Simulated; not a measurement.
## How far is PAW off for LaCl3?

```
CELL_PARAMETERS angstrom
5.52147 0.00000 0.00000
0.00000 5.52147 0.00000
0.00000 0.00000 5.52147
ATOMIC_POSITIONS crystal
La 0.00000 0.00000 0.00000
Cl 0.50000 0.00000 0.00000
Cl 0.00000 0.50000 0.00000
Cl 0.00000 0.00000 0.50000
```

Atom numbers follow the list: La1, Cl2, Cl3, Cl4.

The cell was built from the ReO3 type and relaxed in the same program, and has space group Pm-3m; it needn't be a known or the stable phase.

No spin–orbit coupling, which matters for the heavy atoms here.

Methods: DFT, PBEsol, PAW with the program's default frozen-core files, scalar-relativistic; DFT, PBEsol, all-electron PAW with datasets made for the crystal, scalar-relativistic; DFT, PBEsol, all-electron LAPW, scalar-relativistic.

For PAW: a Γ-centred 8×8×8 k mesh, Fermi–Dirac smearing of 0.03 eV, cutoff 420 eV, no spin polarisation; the PAW files were made with PBE, and the program remakes their frozen cores for this functional. The crystal-made all-electron datasets (AE datasets) take a cutoff of 240 eV at this cell. LAPW targets a basis error of 1 meV/atom. The runs share mesh, smearing and spin set-up. Plane-wave (PAW) pressures include the program's estimate of the Pulay term.

Stress and pressure are positive in compression.

Spin–orbit coupling is left out, which moves gradients at and beside heavy atoms by some per cent and at worst by a factor of two.

Levels count from the top of the valence band.

```json
{"quantity": "pressure (GPa)", "PAW": "0.00", "AE datasets": "0.01", "LAPW": "0.01"}
{"quantity": "band gap (eV)", "PAW": "4.333", "AE datasets": "4.348", "LAPW": "4.348"}
{"quantity": "highest filled level at M (eV)", "PAW": "-0.003", "AE datasets": "-0.003", "LAPW": "-0.003"}
{"quantity": "lowest empty level at M (eV)", "PAW": "4.333", "AE datasets": "4.348", "LAPW": "4.348"}
{"quantity": "highest filled level at R (eV)", "PAW": "0.000", "AE datasets": "0.000", "LAPW": "0.000"}
{"quantity": "lowest empty level at R (eV)", "PAW": "4.334", "AE datasets": "4.349", "LAPW": "4.349"}
{"quantity": "highest filled level at X (eV)", "PAW": "-0.519", "AE datasets": "-0.518", "LAPW": "-0.518"}
{"quantity": "lowest empty level at X (eV)", "PAW": "4.407", "AE datasets": "4.419", "LAPW": "4.418"}
{"quantity": "field gradient Vzz at Cl2 (10²¹ V/m²)", "PAW": "6.06", "AE datasets": "6.03", "LAPW": "–"}
```

Timing: 3 timed runs behind this (inputs of 4 atoms) took 32 to 73 s of wall time each, on one thread of Arm Neoverse V2. Launch command: `dft run input.yaml --threads 1 --pin off --max-ram 3072MiB --backend cpu --events-out ev --progress --plain --runs-dir out`. The hosts were shared, and the program was a development build.
